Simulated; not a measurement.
**LaAg (CsCl type): zero-pressure volume and bulk modulus with revPBE + D4**

What volume and stiffness does revPBE + D4 give for LaAg (CsCl type)?

Program: an electronic-structure code. Level of theory: DFT revPBE + D4, scalar-relativistic, plane waves, PAW. These are calculated values, not measurements.

1 further run of the same task is left out (it didn't finish).

## (1) Starting point

The structure is cubic, space group Pm-3m (No. 221). The conventional cell has a = 3.760 Å, b = 3.760 Å, c = 3.760 Å, α = 90.00°, β = 90.00°, γ = 90.00°. La (site symmetry m-3m) has 8 Ag at 3.26 Å as nearest neighbours. Ag (site symmetry m-3m) is surrounded by 8 La at 3.26 Å.

Coordinates:

```
CELL_PARAMETERS angstrom
3.76000 0.00000 0.00000
0.00000 3.76000 0.00000
0.00000 0.00000 3.76000
ATOMIC_POSITIONS crystal
La 0.00000 0.00000 0.00000
Ag 0.50000 0.50000 0.50000
```

At PBE, an earlier run found 3.08 GPa for this cell of 26.579 Å³/atom (8×8×8 mesh), metallic. The cell is compressed at this level.

## (2) At the given cell

Contents of input.yaml:

```yaml
crystal:
  lattice:
    - [3.7600005659, 0.0, 0.0]
    - [0.0, 3.7600005659, 0.0]
    - [0.0, 0.0, 3.7600005659]
  atoms:
    - { symbol: La, position: [0.0, 0.0, 0.0] }
    - { symbol: Ag, position: [0.5, 0.5, 0.5] }
basis:
  ecutwfc: 420
  ecutrho_ratio: 4
kpoints:
  mp_grid: { grid: [8, 8, 8] }
hamiltonian:
  xc: revpbe
  dispersion: d4
scf:
  occupations: { method: gaussian, width: 0.05 }
output:
  forces: true
  stress: true
  eigenvalues: true
```

Started as:

```sh
> dft run input.yaml --threads 4 --pin off --max-ram 6144MiB --backend cpu --events-out ev --progress --plain --runs-dir out
```

Log (excerpt; [...] marks lines left out):

```text
Warning: RAYON_NUM_THREADS=4 ignored (pool sized by the plan → 4); use --threads N
[...]
Pseudopotentials: kind: paw
Pseudopotential: La, paw, valence charge 11, recommended cutoff 420 eV (normal), La.paw
Pseudopotential: Ag, paw, valence charge 19, recommended cutoff 420 eV (normal), Ag.paw
Functional definition: revPBE
[...]
Crystal: 2 atoms, lattice volume = 53.157 Å³
Basis set: ecut = 420 eV, 1021 PW (Γ), exchange–correlation on 54×54×54 points (8 copies of the dense FFT grid, shifted against one another)
Bands: 19, of which v1, the nominal top of the filled ones, is band 15 counted from 1 (14 counted from 0)
Symmetry: 48 space group operations
Space group: Pm-3m (ITA 221), of the structure as read, at distance tolerance 3.8e-5 Å
k-points: 35 of 512
[...]
SCF iter   1: F=—  HF=-13854.786989 eV  |F-HF|=—  |Δ(HF+E_count)|=         —  Δρ=2.63e-3  dr2=5.50e-3  ethr=1.77e-3  ⟨swp⟩=3.4  Hψ=2507  notcnv=0
[...]
SCF iter   6: F=-13854.786500 eV  HF=-13854.786500 eV  |F-HF|=3.06e-8  |Δ(HF+E_count)|=   1.37e-7  Δρ=6.77e-6  dr2=1.60e-8  ethr=3.33e-10  ⟨swp⟩=7.8  Hψ=3276  notcnv=0
[...]
SCF converged after 6 iterations
Free energy (F): -13854.786500 eV
[...]
E sigma→0 (E₀):  -13854.785856 eV
Entropy (-TS):   -0.001288 eV (-0.644 meV/atom)
Fermi energy:    13.657130 eV
[...]
--- Forces (eV/Å), atoms counted from 1 ---
  atom   1  La     0.00000000     0.00000000     0.00000000
  atom   2  Ag     0.00000000     0.00000000     0.00000000
[...]
--- Stress (GPa, compression-positive) ---
        1.325045      -0.000000       0.000000
        0.000000       1.325045      -0.000000
        0.000000       0.000000       1.325045
  P = ⅓ Tr σ = 1.3250 GPa (13.250 kbar)
--- Band table (eV; the first three rows and the last of 35) ---
  k-point 0: bands = ["-78.8371", "-42.2918", "-42.2918", "-42.2918", "-19.4781", "-2.8560", "-2.8560", "-2.8560", "8.2454", "8.2454", "8.3580", "8.9080", "8.9080", "8.9080", "13.7915", "13.7915", "15.1767", "15.1767", "15.1767"]
[...]
```

It took 0.81 s on 4 threads of Arm Neoverse V1, shared host; peak memory 0.36 GiB.

Result: volume 26.579 Å³/atom, pressure 1.33 GPa, no gap.

## (3) Stepping to 26.813 Å³/atom

Edit input.yaml of step 2 so:

```diff
@@ -2,5 +2,5 @@
   lattice:
-    - [3.7600005659, 0.0, 0.0]
-    - [0.0, 3.7600005659, 0.0]
-    - [0.0, 0.0, 3.7600005659]
+    - [3.7710396098, 0.0, 0.0]
+    - [0.0, 3.7710396098, 0.0]
+    - [0.0, 0.0, 3.7710396098]
   atoms:
```

Started as:

```sh
> dft run input.yaml --threads 4 --pin off --max-ram 6144MiB --backend cpu --events-out ev --progress --plain --runs-dir out
```

Log (excerpt; [...] marks lines left out):

```text
Warning: RAYON_NUM_THREADS=4 ignored (pool sized by the plan → 4); use --threads N
[...]
[... 4 set-up lines as earlier in the session ...]
[...]
Crystal: 2 atoms, lattice volume = 53.627 Å³
Basis set: ecut = 420 eV, 1021 PW (Γ), exchange–correlation on 54×54×54 points (8 copies of the dense FFT grid, shifted against one another)
Bands: 19, of which v1, the nominal top of the filled ones, is band 15 counted from 1 (14 counted from 0)
[... 2 set-up lines as earlier in the session ...]
k-points: 35 of 512
[...]
SCF iter   1: F=—  HF=-13854.790173 eV  |F-HF|=—  |Δ(HF+E_count)|=         —  Δρ=2.67e-3  dr2=5.70e-3  ethr=1.77e-3  ⟨swp⟩=3.5  Hψ=2484  notcnv=0
[...]
SCF iter   6: F=-13854.789635 eV  HF=-13854.789635 eV  |F-HF|=3.31e-8  |Δ(HF+E_count)|=   1.62e-7  Δρ=7.04e-6  dr2=1.75e-8  ethr=3.33e-10  ⟨swp⟩=7.7  Hψ=3284  notcnv=0
[...]
SCF converged after 6 iterations
Free energy (F): -13854.789635 eV
[...]
E sigma→0 (E₀):  -13854.788987 eV
Entropy (-TS):   -0.001295 eV (-0.648 meV/atom)
Fermi energy:    13.513617 eV
[...]
--- Forces (eV/Å), atoms counted from 1 ---
  atom   1  La     0.00000000    -0.00000000    -0.00000000
  atom   2  Ag     0.00000000    -0.00000000    -0.00000000
[...]
--- Stress (GPa, compression-positive) ---
        0.814654      -0.000000       0.000000
        0.000000       0.814654       0.000000
        0.000000      -0.000000       0.814654
  P = ⅓ Tr σ = 0.8147 GPa (8.147 kbar)
--- Band table (eV; the first three rows and the last of 35) ---
  k-point 0: bands = ["-78.9555", "-42.4103", "-42.4103", "-42.4103", "-19.6376", "-3.0203", "-3.0203", "-3.0203", "8.1413", "8.1413", "8.2387", "8.7907", "8.7907", "8.7907", "13.6496", "13.6496", "15.0133", "15.0133", "15.0133"]
[...]
```

It took 0.81 s on 4 threads of Arm Neoverse V1, shared host; peak memory 0.36 GiB.

In short: volume 26.813 Å³/atom, pressure 0.81 GPa, metallic.

## (4) Stepping to 27.213 Å³/atom

Edit input.yaml of step 3 so:

```diff
@@ -2,5 +2,5 @@
   lattice:
-    - [3.7710396098, 0.0, 0.0]
-    - [0.0, 3.7710396098, 0.0]
-    - [0.0, 0.0, 3.7710396098]
+    - [3.7896912003, 0.0, 0.0]
+    - [0.0, 3.7896912003, 0.0]
+    - [0.0, 0.0, 3.7896912003]
   atoms:
```

Started as:

```sh
> dft run input.yaml --threads 4 --pin off --max-ram 6144MiB --backend cpu --events-out ev --progress --plain --runs-dir out
```

Log (excerpt; [...] marks lines left out):

```text
Warning: RAYON_NUM_THREADS=4 ignored (pool sized by the plan → 4); use --threads N
[...]
[... 4 set-up lines as earlier in the session ...]
[...]
Crystal: 2 atoms, lattice volume = 54.427 Å³
Basis set: ecut = 420 eV, 1045 PW (Γ), exchange–correlation on 54×54×54 points (8 copies of the dense FFT grid, shifted against one another)
Bands: 19, of which v1, the nominal top of the filled ones, is band 15 counted from 1 (14 counted from 0)
[... 2 set-up lines as earlier in the session ...]
k-points: 35 of 512
[...]
SCF iter   1: F=—  HF=-13854.792143 eV  |F-HF|=—  |Δ(HF+E_count)|=         —  Δρ=2.74e-3  dr2=6.10e-3  ethr=1.77e-3  ⟨swp⟩=3.4  Hψ=2561  notcnv=0
[...]
SCF iter   6: F=-13854.791631 eV  HF=-13854.791631 eV  |F-HF|=3.08e-8  |Δ(HF+E_count)|=   1.41e-7  Δρ=7.49e-6  dr2=2.26e-8  ethr=3.33e-10  ⟨swp⟩=7.5  Hψ=3264  notcnv=0
[...]
SCF converged after 6 iterations
Free energy (F): -13854.791631 eV
[...]
E sigma→0 (E₀):  -13854.790989 eV
Entropy (-TS):   -0.001285 eV (-0.642 meV/atom)
Fermi energy:    13.274030 eV
[...]
--- Forces (eV/Å), atoms counted from 1 ---
  atom   1  La    -0.00000000     0.00000000     0.00000000
  atom   2  Ag     0.00000000     0.00000000     0.00000000
[...]
--- Stress (GPa, compression-positive) ---
       -0.002845       0.000000       0.000000
        0.000000      -0.002845       0.000000
        0.000000      -0.000000      -0.002845
  P = ⅓ Tr σ = -0.0028 GPa (-0.028 kbar)
--- Band table (eV; the first three rows and the last of 35) ---
  k-point 0: bands = ["-79.1526", "-42.6076", "-42.6076", "-42.6076", "-19.9036", "-3.2941", "-3.2941", "-3.2941", "7.9675", "7.9675", "8.0409", "8.5953", "8.5953", "8.5953", "13.4134", "13.4134", "14.7412", "14.7412", "14.7412"]
[...]
```

Run time: 0.81 s. Hardware: 4 threads of Arm Neoverse V1, shared host; peak memory 0.36 GiB.

Read off: volume 27.213 Å³/atom, pressure 0.00 GPa, no gap.

## (5) Volume × 0.98 of the new zero

Edit input.yaml of step 4 so:

```diff
@@ -2,5 +2,5 @@
   lattice:
-    - [3.7896912003, 0.0, 0.0]
-    - [0.0, 3.7896912003, 0.0]
-    - [0.0, 0.0, 3.7896912003]
+    - [3.7642562648, 0.0, 0.0]
+    - [0.0, 3.7642562648, 0.0]
+    - [0.0, 0.0, 3.7642562648]
   atoms:
```

Started as:

```sh
> dft run input.yaml --threads 4 --pin off --max-ram 6144MiB --backend cpu --events-out ev --progress --plain --runs-dir out
```

Log (excerpt; [...] marks lines left out):

```text
Warning: RAYON_NUM_THREADS=4 ignored (pool sized by the plan → 4); use --threads N
[...]
[... 4 set-up lines as earlier in the session ...]
[...]
Crystal: 2 atoms, lattice volume = 53.338 Å³
Basis set: ecut = 420 eV, 1021 PW (Γ), exchange–correlation on 54×54×54 points (8 copies of the dense FFT grid, shifted against one another)
Bands: 19, of which v1, the nominal top of the filled ones, is band 15 counted from 1 (14 counted from 0)
[... 2 set-up lines as earlier in the session ...]
k-points: 35 of 512
[...]
SCF iter   1: F=—  HF=-13854.788384 eV  |F-HF|=—  |Δ(HF+E_count)|=         —  Δρ=2.65e-3  dr2=5.57e-3  ethr=1.77e-3  ⟨swp⟩=3.5  Hψ=2485  notcnv=0
[...]
SCF iter   6: F=-13854.787881 eV  HF=-13854.787881 eV  |F-HF|=3.20e-8  |Δ(HF+E_count)|=   1.43e-7  Δρ=6.91e-6  dr2=1.67e-8  ethr=3.33e-10  ⟨swp⟩=7.7  Hψ=3301  notcnv=0
[...]
SCF converged after 6 iterations
Free energy (F): -13854.787881 eV
[...]
E sigma→0 (E₀):  -13854.787235 eV
Entropy (-TS):   -0.001291 eV (-0.646 meV/atom)
Fermi energy:    13.601664 eV
[...]
--- Forces (eV/Å), atoms counted from 1 ---
  atom   1  La    -0.00000000    -0.00000000    -0.00000000
  atom   2  Ag     0.00000000     0.00000000    -0.00000000
[...]
--- Stress (GPa, compression-positive) ---
        1.126004       0.000000       0.000000
       -0.000000       1.126004       0.000000
        0.000000      -0.000000       1.126004
  P = ⅓ Tr σ = 1.1260 GPa (11.260 kbar)
--- Band table (eV; the first three rows and the last of 35) ---
  k-point 0: bands = ["-78.8829", "-42.3376", "-42.3376", "-42.3376", "-19.5398", "-2.9196", "-2.9196", "-2.9196", "8.2051", "8.2051", "8.3118", "8.8626", "8.8626", "8.8626", "13.7366", "13.7366", "15.1135", "15.1135", "15.1135"]
[...]
```

Run time: 0.81 s. Hardware: 4 threads of Arm Neoverse V1, shared host; peak memory 0.36 GiB.

Read off: volume 26.669 Å³/atom, pressure 1.13 GPa, a metal on this mesh.

## (6) Volume × 1.02 of the new zero

Edit input.yaml of step 5 so:

```diff
@@ -2,5 +2,5 @@
   lattice:
-    - [3.7642562648, 0.0, 0.0]
-    - [0.0, 3.7642562648, 0.0]
-    - [0.0, 0.0, 3.7642562648]
+    - [3.8147892244, 0.0, 0.0]
+    - [0.0, 3.8147892244, 0.0]
+    - [0.0, 0.0, 3.8147892244]
   atoms:
```

Started as:

```sh
> dft run input.yaml --threads 4 --pin off --max-ram 6144MiB --backend cpu --events-out ev --progress --plain --runs-dir out
```

Log (excerpt; [...] marks lines left out):

```text
Warning: RAYON_NUM_THREADS=4 ignored (pool sized by the plan → 4); use --threads N
[...]
[... 4 set-up lines as earlier in the session ...]
[...]
Crystal: 2 atoms, lattice volume = 55.515 Å³
Basis set: ecut = 420 eV, 1045 PW (Γ), exchange–correlation on 54×54×54 points (8 copies of the dense FFT grid, shifted against one another)
Bands: 19, of which v1, the nominal top of the filled ones, is band 15 counted from 1 (14 counted from 0)
[... 2 set-up lines as earlier in the session ...]
k-points: 35 of 512
[...]
SCF iter   1: F=—  HF=-13854.788646 eV  |F-HF|=—  |Δ(HF+E_count)|=         —  Δρ=2.85e-3  dr2=6.79e-3  ethr=1.77e-3  ⟨swp⟩=3.4  Hψ=2619  notcnv=0
[...]
SCF iter   6: F=-13854.788087 eV  HF=-13854.788087 eV  |F-HF|=4.83e-8  |Δ(HF+E_count)|=   2.68e-7  Δρ=8.48e-6  dr2=2.66e-8  ethr=3.33e-10  ⟨swp⟩=8.0  Hψ=3356  notcnv=0
[...]
SCF converged after 6 iterations
Free energy (F): -13854.788087 eV
[...]
E sigma→0 (E₀):  -13854.787469 eV
Entropy (-TS):   -0.001235 eV (-0.617 meV/atom)
Fermi energy:    12.957969 eV
[...]
--- Forces (eV/Å), atoms counted from 1 ---
  atom   1  La     0.00000000     0.00000000     0.00000000
  atom   2  Ag     0.00000000    -0.00000000    -0.00000000
[...]
--- Stress (GPa, compression-positive) ---
       -1.018228       0.000000       0.000000
       -0.000000      -1.018228      -0.000000
        0.000000       0.000000      -1.018228
  P = ⅓ Tr σ = -1.0182 GPa (-10.182 kbar)
--- Band table (eV; the first three rows and the last of 35) ---
  k-point 0: bands = ["-79.4119", "-42.8671", "-42.8671", "-42.8671", "-20.2553", "-3.6554", "-3.6554", "-3.6554", "7.7382", "7.7382", "7.7822", "8.3380", "8.3380", "8.3380", "13.1024", "13.1024", "14.3824", "14.3824", "14.3824"]
[...]
```

Wall time 0.82 s (4 threads of Arm Neoverse V1, shared host); peak memory 0.37 GiB.

This gives: volume 27.758 Å³/atom, pressure -1.02 GPa, a metal on this mesh.

## (7) Volume × 0.96 of the new zero

Edit input.yaml of step 6 so:

```diff
@@ -2,5 +2,5 @@
   lattice:
-    - [3.8147892244, 0.0, 0.0]
-    - [0.0, 3.8147892244, 0.0]
-    - [0.0, 0.0, 3.8147892244]
+    - [3.7384728785, 0.0, 0.0]
+    - [0.0, 3.7384728785, 0.0]
+    - [0.0, 0.0, 3.7384728785]
   atoms:
```

Started as:

```sh
> dft run input.yaml --threads 4 --pin off --max-ram 6144MiB --backend cpu --events-out ev --progress --plain --runs-dir out
```

Log (excerpt; [...] marks lines left out):

```text
Warning: RAYON_NUM_THREADS=4 ignored (pool sized by the plan → 4); use --threads N
[...]
[... 4 set-up lines as earlier in the session ...]
[...]
Crystal: 2 atoms, lattice volume = 52.250 Å³
Basis set: ecut = 420 eV, 1021 PW (Γ), exchange–correlation on 50×50×50 points (8 copies of the dense FFT grid, shifted against one another)
Bands: 19, of which v1, the nominal top of the filled ones, is band 15 counted from 1 (14 counted from 0)
[... 1 set-up line as earlier in the session ...]
Space group: Pm-3m (ITA 221), of the structure as read, at distance tolerance 3.7e-5 Å
k-points: 35 of 512
[...]
SCF iter   1: F=—  HF=-13854.776268 eV  |F-HF|=—  |Δ(HF+E_count)|=         —  Δρ=2.57e-3  dr2=5.13e-3  ethr=1.77e-3  ⟨swp⟩=3.5  Hψ=2478  notcnv=0
[...]
SCF iter   6: F=-13854.776033 eV  HF=-13854.776033 eV  |F-HF|=1.82e-8  |Δ(HF+E_count)|=   5.06e-8  Δρ=6.45e-6  dr2=1.56e-8  ethr=3.33e-10  ⟨swp⟩=7.2  Hψ=3198  notcnv=0
[...]
SCF converged after 6 iterations
Free energy (F): -13854.776033 eV
[...]
E sigma→0 (E₀):  -13854.775402 eV
Entropy (-TS):   -0.001263 eV (-0.631 meV/atom)
Fermi energy:    13.940017 eV
[...]
--- Forces (eV/Å), atoms counted from 1 ---
  atom   1  La    -0.00000000     0.00000000     0.00000000
  atom   2  Ag     0.00000000    -0.00000000    -0.00000000
[...]
--- Stress (GPa, compression-positive) ---
        2.379236      -0.000000       0.000000
        0.000000       2.379236      -0.000000
        0.000000       0.000000       2.379236
  P = ⅓ Tr σ = 2.3792 GPa (23.792 kbar)
--- Band table (eV; the first three rows and the last of 35) ---
  k-point 0: bands = ["-78.6026", "-42.0572", "-42.0572", "-42.0572", "-19.1629", "-2.5308", "-2.5308", "-2.5308", "8.4512", "8.4512", "8.5958", "9.1402", "9.1402", "9.1402", "14.0728", "14.0728", "15.5004", "15.5004", "15.5004"]
[...]
```

Run time: 0.8 s. Hardware: 4 threads of Arm Neoverse V1, shared host; peak memory 0.36 GiB.

Read off: volume 26.125 Å³/atom, pressure 2.38 GPa, metallic.

## (8) Volume × 1.04 of the new zero

Edit input.yaml of step 7 so:

```diff
@@ -2,5 +2,5 @@
   lattice:
-    - [3.7384728785, 0.0, 0.0]
-    - [0.0, 3.7384728785, 0.0]
-    - [0.0, 0.0, 3.7384728785]
+    - [3.8395612772, 0.0, 0.0]
+    - [0.0, 3.8395612772, 0.0]
+    - [0.0, 0.0, 3.8395612772]
   atoms:
```

Started as:

```sh
> dft run input.yaml --threads 4 --pin off --max-ram 6144MiB --backend cpu --events-out ev --progress --plain --runs-dir out
```

Log (excerpt; [...] marks lines left out):

```text
Warning: RAYON_NUM_THREADS=4 ignored (pool sized by the plan → 4); use --threads N
[...]
[... 4 set-up lines as earlier in the session ...]
[...]
Crystal: 2 atoms, lattice volume = 56.604 Å³
Basis set: ecut = 420 eV, 1141 PW (Γ), exchange–correlation on 54×54×54 points (8 copies of the dense FFT grid, shifted against one another)
Bands: 19, of which v1, the nominal top of the filled ones, is band 15 counted from 1 (14 counted from 0)
[... 2 set-up lines as earlier in the session ...]
k-points: 35 of 512
[...]
SCF iter   1: F=—  HF=-13854.778588 eV  |F-HF|=—  |Δ(HF+E_count)|=         —  Δρ=2.99e-3  dr2=7.66e-3  ethr=1.77e-3  ⟨swp⟩=3.4  Hψ=2583  notcnv=0
[...]
SCF iter   6: F=-13854.778025 eV  HF=-13854.778025 eV  |F-HF|=4.58e-8  |Δ(HF+E_count)|=   3.22e-7  Δρ=8.75e-6  dr2=3.36e-8  ethr=3.33e-10  ⟨swp⟩=7.9  Hψ=3359  notcnv=0
[...]
SCF converged after 6 iterations
Free energy (F): -13854.778025 eV
[...]
E sigma→0 (E₀):  -13854.777413 eV
Entropy (-TS):   -0.001223 eV (-0.611 meV/atom)
Fermi energy:    12.654253 eV
[...]
--- Forces (eV/Å), atoms counted from 1 ---
  atom   1  La    -0.00000000     0.00000000     0.00000000
  atom   2  Ag     0.00000000     0.00000000     0.00000000
[...]
--- Stress (GPa, compression-positive) ---
       -1.929675       0.000000       0.000000
        0.000000      -1.929675       0.000000
        0.000000       0.000000      -1.929675
  P = ⅓ Tr σ = -1.9297 GPa (-19.297 kbar)
--- Band table (eV; the first three rows and the last of 35) ---
  k-point 0: bands = ["-79.6612", "-43.1169", "-43.1169", "-43.1169", "-20.5953", "-4.0041", "-4.0041", "-4.0041", "7.5169", "7.5169", "7.5350", "8.0902", "8.0902", "8.0902", "12.8031", "12.8031", "14.0365", "14.0365", "14.0365"]
[...]
```

Wall time 0.83 s (4 threads of Arm Neoverse V1, shared host); peak memory 0.37 GiB.

In short: volume 28.302 Å³/atom, pressure -1.93 GPa, metallic.

## (9) Energy and pressure against volume

Energies have the smearing extrapolated to zero and count from the lowest point.

```
volume (Å³/atom)  energy (meV/atom)  pressure (GPa)
          26.125               7.79            2.38
          26.669               1.88            1.13
          27.213               0.00            0.00
          27.758               1.76           -1.02
          28.302               6.79           -1.93
```

volume (Å³/atom), energy (meV/atom) and a bar:
```
    26.12        7.8 ##############################
    26.67        1.9 #######
    27.21        0.0 
    27.76        1.8 #######
    28.30        6.8 ##########################
```

## (10) Results

| quantity | value |
| --- | --- |
| V0 | 27.212 Å³/atom |
| B0 | 53 GPa |
| gap on the mesh | none (metal) |
| dispersion energy | -530 meV/atom |
| time in all | 5.7 s |

In words: revPBE + D4 puts the minimum at 27.21 Å³/atom, +2.4 % from the cell given, which stood at 3.1 GPa under PBE, with a bulk modulus of 53 GPa. The PAW datasets were made for PBE.
